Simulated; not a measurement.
Structures of Si2As: which is lowest?

Plane-wave DFT with scalar-relativistic PAW potentials, cutoff 500 eV, Γ-centred meshes chosen by cell and gap, Gaussian smearing with energies taken to zero width. Every cell was relaxed (cell and atoms) in a run of its own, within the symmetry of its start. Functional: r2SCAN.

Relaxed structures (starts from databases or built by putting these elements on another compound's sites):
A. P-3m1, 3 atoms in the computed cell, a = 3.643 Å, c = 4.495 Å; sites (symmetry × multiplicity) Si 3m. × 2, As -3m. × 1; start: built
B. P4/nmm, 6 atoms in the computed cell, a = 4.126 Å, c = 7.071 Å; sites (symmetry × multiplicity) Si -4m2 × 2 + 4mm × 2, As 4mm × 2; start: built

**Question.** Rank them by energy. Could pressure change the order?

**Answer.**
```tsv
structure	group	E − E(lowest) (meV/atom)	V (Å³/atom)	gap on mesh (eV)
B	P4/nmm	0.0	20.07	0.00
A	P-3m1	5.9	17.22	0.00
```

B is lowest, 6 meV/atom under A. A is denser by 2.84 Å³/atom, so pressure favours it: ΔE/ΔV, with ΔE in eV and 1 eV/Å³ = 160.2 GPa, gives about 0.3 GPa for equal enthalpy if both cells were rigid, a rough figure since the two compress differently. Other structures may lie lower than all of these, and vibrations aren't counted.

Time and hardware: of two timed runs behind this (r2SCAN cell relaxation; inputs of 3 to 6 atoms), the shorter took 3.5 min of wall time and the longer 5.7 min, on one thread of Intel Xeon Platinum 8488C (Sapphire Rapids). The hosts were shared with other jobs. The program was a development build.
